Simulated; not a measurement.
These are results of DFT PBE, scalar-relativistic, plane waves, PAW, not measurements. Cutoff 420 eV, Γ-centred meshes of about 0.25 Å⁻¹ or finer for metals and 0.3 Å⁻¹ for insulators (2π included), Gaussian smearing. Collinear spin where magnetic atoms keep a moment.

Temperature and zero-point effects are left out.

Two relaxed structures of Cd2CuO3:

A. (no moments)

```xyz
6
Lattice="-1.6133 1.9041 6.1302 1.6133 -1.9041 6.1302 1.6133 1.9041 -6.1302" Properties=species:S:1:pos:R:3 pbc="T T T"
Cd    0.0000    0.0000    7.9988
Cd    0.0000    0.0000    4.2616
Cu    0.0000    0.0000    0.0000
O     0.0000    0.0000    1.9593
O     0.0000    0.0000   10.3012
O     0.0000    1.9041    0.0000
```

B. (ferromagnetic moments up to 0.6 μB)

```xyz
6
Lattice="-1.6584 1.6584 6.7767 1.6584 -1.6584 6.7767 1.6584 1.6584 -6.7767" Properties=species:S:1:pos:R:3 pbc="T T T"
Cd    0.0000    0.0000    4.5545
Cd    0.0000    0.0000    8.9989
Cu    0.0000    0.0000    0.0000
O     0.0000    0.0000    2.0920
O     0.0000    0.0000   11.4614
O     0.0000    0.0000    6.7767
```

Question: Which would you expect to be lower, and how large is the difference?

Answer: A is lower, by 46 meV/atom. A has space group Immm (No. 71), 12.6 Å³/atom and no gap on its mesh; B has Cd and Cu ordered on rock salt sites, space group I4/mmm (No. 139), 12.4 Å³/atom and no gap. Counting O atoms around Cd and Cu (those within 1.25 times the shortest such distance or 1.15 times the sum of covalent radii; a plus sign parts nearer from farther groups), A has Cd 7, Cu 4 and B has Cd 6, Cu 2+4. Their magnetic states differ too. In A, Cd has 1 O at 2.30 Å and 6 O at 2.47–2.50 Å; Cu has 4 O at 1.90–1.96 Å; O on a site of symmetry mm2 has 1 Cu at 1.96 Å, 1 Cd at 2.30 Å and 4 Cd at 2.50 Å; 1 more site not described. In B, Cd has 6 O at 2.22–2.46 Å; Cu has 2 O at 2.09 Å and 4 O at 2.35 Å; O on a site of symmetry 4mm is surrounded by 1 Cu at 2.09 Å and 5 Cd at 2.35–2.46 Å; 1 more site not described. Both come from trial cells of a structure search, whose lowest cell (Cm, 13.0 Å³/atom) lies 12 meV/atom below the lower of the two.

No Hubbard U is applied to the open shell of Cu. In Immm an odd number of electrons in the primitive cell allows no gap without spin; a larger cell or a magnetic state could open one. Another magnetic order may lie lower. Trial moments fell under 0.15 μB along the way in Immm; another start might hold them. In such compounds a missing gap is often an artefact of a semilocal functional without U, since the open shell pins the Fermi level. With atoms moved at random, A (by 12 meV/atom) fell into a lower structure. B had no clear such test and can be a saddle point. Some structure types and database cells were kept out of the candidates from the start, so a known form may be missing.

Wall time of the runs, where recorded: PBE cell relaxation (4 runs, 6 atoms), 81 s to 9.4 min each on 1 to 4 threads; PBE phonon run, 10 min on 3 threads. They ran on Intel Xeon Platinum 8375C (Ice Lake). Launch command of the longest: `dft run input.yaml --threads 3 --pin off --max-ram 7680MiB --backend cpu --events-out ev --progress --plain --runs-dir out`. The times give a sense of scale, and aren't a controlled comparison. The hosts were shared, so the times are rough. The program was a development build.
